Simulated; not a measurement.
**Bi started on a Ti site next to Bi started on a Ti site in rutile TiO2, 72 atoms, charge 0**

All numbers come from an electronic-structure code (PAW, plane waves, no spin–orbit coupling) at the single k point (¼, ¼, ¼) without its symmetry partners. The atoms were relaxed with PBEsol in a fixed cell; other functionals are single points on those atoms unless said otherwise. The valence top and gap of the host come from its small cell on a dense mesh, with the band extrema sought between the mesh points, lined up by the mean potential, PBEsol gap 1.87 eV, HSE06 gap 3.40 eV.

Cell: a = 9.183 Å, b = 9.183 Å, c = 8.817 Å, α = 90.00°, β = 90.00°, γ = 90.00°.

Nearest atoms after relaxation, from the placed atom (for vacancies from the middle of the vacant sites): O at 2.03 Å, O at 2.04 Å, O at 2.04 Å, O at 2.04 Å, O at 2.08 Å, O at 2.09 Å, Ti at 2.91 Å, Bi at 3.05 Å.

Chemical potentials μ are those of reference phases of the elements at zero temperature by the same functional (the usual solids, diamond for C, grey Sn, and the molecules H2, N2, O2, F2, Cl2, Br2 and S8).

| functional | E(defect) − E(host) − Σ nμ + q·E_VBM (eV) | monopole (eV) | alignment (eV) | formation energy at E_F = VBM (eV) | moment (μB) | wall time, shared host |
| --- | --- | --- | --- | --- | --- | --- |
| PBEsol | 15.63 | 0.00 | 0.00 | 15.63 | 0 (no spin) | 89 s on NVIDIA H100 (relaxation) |
| HSE06 | 17.31 | 0.00 | 0.00 | 17.31 | 0 (no spin) | 67 s on NVIDIA H100 |

HSE06 one-electron levels near the gap (the ten most localised at most), from the host's valence top:

```tsv
level (eV)	spin	filling	atoms sharing it	element of the atom with most weight
0.03	both	2.00	44.8	spread
1.49	both	2.00	10.9	Bi
3.44	both	0.00	16.3	Bi
```

All elements are taken at their own reference at once; growth conditions shift these energies, within the limits that competing phases set.

One k point and a cell of this size can leave errors of several tenths of an eV in such numbers.
